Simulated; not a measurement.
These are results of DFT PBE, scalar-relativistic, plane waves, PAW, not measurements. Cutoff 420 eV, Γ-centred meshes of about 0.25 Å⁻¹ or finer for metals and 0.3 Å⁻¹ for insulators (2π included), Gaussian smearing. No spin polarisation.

These are static total energies at zero pressure.

Compare these two cells of CaZr₂N₂, each relaxed at this level.

A. Space group Immm (No. 71), orthorhombic, a = 3.460 Å, b = 4.538 Å, c = 10.484 Å. Ca has 4 N at 2.57 Å, 2 Zr at 3.26 Å, 2 Ca at 3.46 Å and 8 Zr at 3.47 Å; around Zr lie 4 N at 2.20–2.27 Å, 4 Zr at 3.13 Å, 1 Ca at 3.26 Å, 2 Zr at 3.46 Å and 4 Ca at 3.47 Å; around N lie 4 Zr at 2.20–2.27 Å and 2 Ca at 2.57 Å.

B. Space group P-3m1 (No. 164), trigonal, a = 3.346 Å, c = 8.232 Å. Ca has 6 N at 2.54 Å and 6 Zr at 3.31 Å; around Zr lie 3 N at 2.19 Å and 3 Ca at 3.31 Å; N has 3 Zr at 2.19 Å and 3 Ca at 2.54 Å.

**Question.** Which form is favoured at zero pressure, and by what margin per atom?

**Answer.** A is lower, by 71 meV/atom. A has space group Immm (No. 71), 16.5 Å³/atom and no gap on its mesh; B has space group P-3m1 (No. 164), 16.0 Å³/atom and no gap. Counting N atoms around Ca and Zr (those within 1.25 times the shortest such distance or 1.15 times the sum of covalent radii), A has Ca 4, Zr 4 and B has Ca 6, Zr 3. The lower one is the more open, so pressure narrows the difference. Both come from trial cells of a structure search, whose lowest cell (P6_3mc, 15.9 Å³/atom) lies 42 meV/atom below the lower of the two.

A magnetic state wasn't ruled out in cells without spin, among them P-3m1. Trial moments fell under 0.15 μB along the way in Immm and P-3m1; another start might hold them. With atoms moved at random, A came back. B had no clear such test and can be a saddle point. Some candidate types were left out of the draw beforehand, so a known form may be missing.

Wall time of the runs, where recorded: PBE single point (2 runs, 5 atoms), 6 to 14 s each; PBE cell relaxation (3 runs, 5 to 10 atoms), 49 s to 2.6 min each. They ran on one thread of Intel Xeon 6975P-C (Granite Rapids). Launch command: `dft run input.yaml --threads 1 --pin off --max-ram 2560MiB --backend cpu --events-out ev --progress --plain --runs-dir out`. Each time covers all that its run computed. The hosts were shared with other jobs. The program was a development build.
